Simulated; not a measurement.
## Competing defect configurations in β-Si3N4, charge +3

Calculated with an electronic-structure code (density functional theory, PAW, plane waves); no spin–orbit coupling unless a column names it. Supercell Si19N24, charge +3, a = 7.625 Å, b = 7.625 Å, c = 8.731 Å, α = 90.00°, β = 90.00°, γ = 120.00°, the single k point (¼, ¼, ¼) without its symmetry partners. All starts hold the same atoms, so total energies compare directly. Each was relaxed with PBEsol in a fixed cell.

Starts (places in fractions of the cell):
- start 1: Si started at a second open point at (0.879, 0.486, 0.417)
- start 2: Si started in the widest void at (0.068, 0.075, 0.448)

Problem. Which start is likely to end lowest, and by about how much?

Solution. PBEsol: start 2, by 1.90 eV over the next.

```csv
start,PBEsol energy above the lowest (eV),moment (μB; PBEsol),nearest atoms at the end (Å)
start 1,1.90,1.0,"N 1.74, N 1.74, N 1.77, Si 2.32"
start 2,0.00,1.0,"N 1.92, N 2.01, N 2.01, Si 2.44"
```

By PBEsol the Boltzmann weight of the second against the lowest is about 3e-10 at 1000 K, before site counts and vibrations.

Nearest atoms count from the first placed atom, else from the first vacant site. Each end is a point of small forces, not tested as a minimum, and a lower structure may exist that no start reached.

Timing: 3 timed runs behind this (inputs of 43 atoms) took 27 to 86 s of wall time each, on 7 threads of Arm Neoverse V2. Launch command of the longest: `dft run in.yaml --threads 7 --pin off --max-ram 26600MiB --runs-dir r --events-out ev --progress --plain`. The hosts were shared with other jobs. The program was a development build.
